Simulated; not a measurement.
**Calculated Ti-47 NMR of the central transition for TiH₈N₂F₆**

Cell: a structure deposited in the COD whose atoms were relaxed with PBE, the cell held.

```cif
data_TiH8N2F6
_symmetry_space_group_name_H-M 'P-3m1'
_symmetry_Int_Tables_number 164
_cell_length_a 5.9200
_cell_length_b 5.9200
_cell_length_c 4.7020
_cell_angle_alpha 90.000
_cell_angle_beta 90.000
_cell_angle_gamma 120.000
loop_
_atom_site_label
_atom_site_type_symbol
_atom_site_symmetry_multiplicity
_atom_site_Wyckoff_symbol
_atom_site_fract_x
_atom_site_fract_y
_atom_site_fract_z
Ti Ti 1 a 0.0000 0.0000 0.0000
H2 H 2 d 0.6667 0.3333 0.9106
H4 H 6 i 0.7610 0.5220 0.6163
N N 2 d 0.6667 0.3333 0.6919
F F 6 i 0.3030 0.1515 0.2276
```

One atom of each set is listed.

Method: Kohn–Sham DFT, r2SCAN, plane waves and PAW, scalar-relativistic, 500 eV cutoff, Γ-centred 5×5×5 k-points, Fermi–Dirac smearing 0.02 eV.

Ti-47 has I = 5/2 and Q = 302.0 mb (Pyykkö 2018); at 16.4 T its Larmor frequency is ν₀ = 39.4 MHz. Only the quadrupole interaction is simulated: positions count from each site's isotropic chemical shift, and J coupling is left out, as are shift anisotropy and dipolar coupling, which fast spinning averages.

Question: What does the Ti-47 spectrum (fast magic-angle spinning) show for each site?

Answer: 

| site | first shell | C_Q (MHz) | η | P_Q (MHz) | δ_QIS (ppm) | breadth (kHz) |
| --- | --- | --- | --- | --- | --- | --- |
| Ti | 6 F at 1.89 Å | 4.25 | 0.00 | 4.25 | -69.7 | 5.89 |

δ_QIS = −(ν_Q²/30ν₀²)[I(I+1) − 3/4](1 + η²/3) × 10⁶ ppm with ν_Q = 3|C_Q|/[2I(2I−1)]; it falls as 1/B₀² in ppm, and the breadth as 1/B₀ in kHz.

An axis of threefold or higher order runs through Ti, so V_zz lies along it and η is zero.

The largest force is 0.3 eV/Å, so the atoms aren't at the calculated equilibrium and relaxing them would move these values. The entry's hydrogen positions were far off; the other atoms hardly move on relaxation.

The run took 29 s of wall time (29 s of CPU time) and 0.78 GiB at its peak, on 1 thread of Arm Neoverse V1 (aarch64; 8 cores open to the job, memory cap 3.0 GiB, no GPU), a shared host with a load of 0.7 a core.
